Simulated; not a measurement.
The calculation used an electronic-structure code, DFT PBE, scalar-relativistic, plane waves, PAW. All cells share a 420 eV cutoff and Γ-centred k meshes spaced about 0.3 Å⁻¹ or finer (0.25 for metals, 2π included). No spin polarisation in the final relaxations.

All energies are static (0 K, no zero-point motion). All come from trial cells, and lower structures may exist.

Problem. These unrelaxed guesses for Sn₃As₂ are each relaxed within their symmetry. Order them by the energy at which they end, lowest first.
A.

```
Sn As
1.0
     3.90269    0.00000    0.00000
     0.00000    3.90269    0.00000
     0.00000    0.00000    7.97733
Sn As
3 2
Direct
  0.00000 0.50000 0.36525
  0.50000 0.00000 0.63475
  0.50000 0.50000 0.00000
  0.50000 0.00000 0.26216
  0.00000 0.50000 0.73784
```

B.

```
Sn As
1.0
     3.81705    0.00000    0.00000
    -1.90852    3.30566    0.00000
     0.00000    0.00000   18.81652
Sn As
6 4
Direct
  0.33333 0.66667 0.84388
  0.66667 0.33333 0.34388
  0.66667 0.33333 0.15612
  0.33333 0.66667 0.65612
  0.00000 0.00000 0.00000
  0.00000 0.00000 0.50000
  0.66667 0.33333 0.91410
  0.33333 0.66667 0.41410
  0.66667 0.33333 0.58590
  0.33333 0.66667 0.08590
```

C.

```
Sn As
1.0
     2.04713    1.18191    9.96424
    -2.04713    1.18191    9.96424
     0.00000   -2.36383    9.96424
Sn As
3 2
Direct
  0.78319 0.78319 0.78319
  0.00000 0.00000 0.00000
  0.21681 0.21681 0.21681
  0.60317 0.60317 0.60317
  0.39683 0.39683 0.39683
```

Solution. C (ends in R-3m, anti-tetradymite type, 0 meV/atom), B (ends in P6_3/mmc, 67 meV/atom), A (ends in P-4m2, 119 meV/atom).

With atoms moved at random, P6_3/mmc (by 52 meV/atom) fell into a lower structure; R-3m came back. Without a clear test, and held by symmetry: P-4m2.

Some candidate types were left out of the draw beforehand, so a known form may be missing.

Run times: 6 of the runs behind this (PBE cell relaxation; inputs of 5 to 10 atoms) took 16 s to 2.7 min of wall time each (median 59 s), on one thread of Intel Xeon 6975P-C (Granite Rapids). Launch command: `dft run input.yaml --threads 1 --pin off --max-ram 2560MiB --backend cpu --events-out ev --progress --plain --runs-dir out`. The hosts were shared with other jobs. The program was a development build.
